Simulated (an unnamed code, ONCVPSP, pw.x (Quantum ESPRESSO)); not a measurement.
## From atom to crystal: ONCV potential for manganese (Mn)

| Item | Value |
| --- | --- |
| Element | manganese (Mn) |
| Generator | ONCVPSP 4.0.1 |
| Type | optimised norm-conserving Vanderbilt (ONCV) |
| Functional | PBEsol |
| Relativity | scalar-relativistic |
| Frozen core | [Ne] 3s2 |
| Valence charge | 13 |
| Reference configuration | 3p6 3d5 4s1 4p1 |
| Partial waves | 4s: rc 2.50 bohr, ncon 3, nbas 8, qcut 2.4 1/bohr, 2 projectors, debl 0.6 Ha; 3p+4p: rc 1.55 bohr, ncon 5, nbas 8, qcut 9.5 1/bohr, 2 projectors; 3d: rc 1.90 bohr, ncon 4, nbas 9, qcut 7.7 1/bohr, 1 projector |
| Local potential | polynomial inside 1.45 bohr (lpopt 3, dvloc0 3 Ha) |
| Core correction | Teter function, fcfact 4, rcfact 1 |

Crystal test: bcc Mn in pw.x 7.5, no spin, 17³ k-points, Fermi–Dirac smearing 0.01 Ry, cutoffs 85/340 Ry. The reference is all-electron LAPW (unnamed code) with the same functional, mesh and smearing; V0 and B0 come from Birch–Murnaghan fits to the pressures at five volumes. Errors are pseudo minus all-electron; Δ is the rms difference of the E(V) curves that follow from these fits, minima aligned, over ±6 % about the mean V0. Mesh and smearing are coarse, so the numbers serve the comparison and aren't converged zero-temperature values; the lattice is a test structure that the element need not adopt. Spin polarisation and strong correlation are left out, which matters for this element.

All-electron: a0 = 2.752 Å (V0 = 10.43 Å³/atom), B0 = 302.1 GPa.

Question: How far does the potential miss the all-electron equation of state?

Answer: mean pressure error (GPa): +8.36; a0 (Å): 2.777; a0 error (%): +0.88; B0 error (%): -1.4; Δ (meV/atom): 18.2. The largest radius (2.50 bohr) exceeds half the bond length (2.25 bohr), so the spheres overlap, which is one possible source of error among others. This is a poor potential for the solid.

```
V (Å³/atom)  P all-electron (GPa)  P pseudo (GPa)
      9.888                 18.00           27.91
     10.148                  8.65           17.79
     10.408                  0.50            8.80
     10.668                 -6.62            0.94
     10.928                -12.82           -5.94
```

Question: At the middle volume, how do free energy and pressure move when the wave cutoff is lowered (ecutrho kept at four times it)?

Answer:

```tsv
cutoff (Ry)	shift of F (meV/atom)	shift of P (GPa)
38	+9189.6	-633.22
51	+775.4	-77.98
68	+26.8	-4.20
```

The 8 pw.x runs together took about 2.1 min on one core of a shared server CPU.
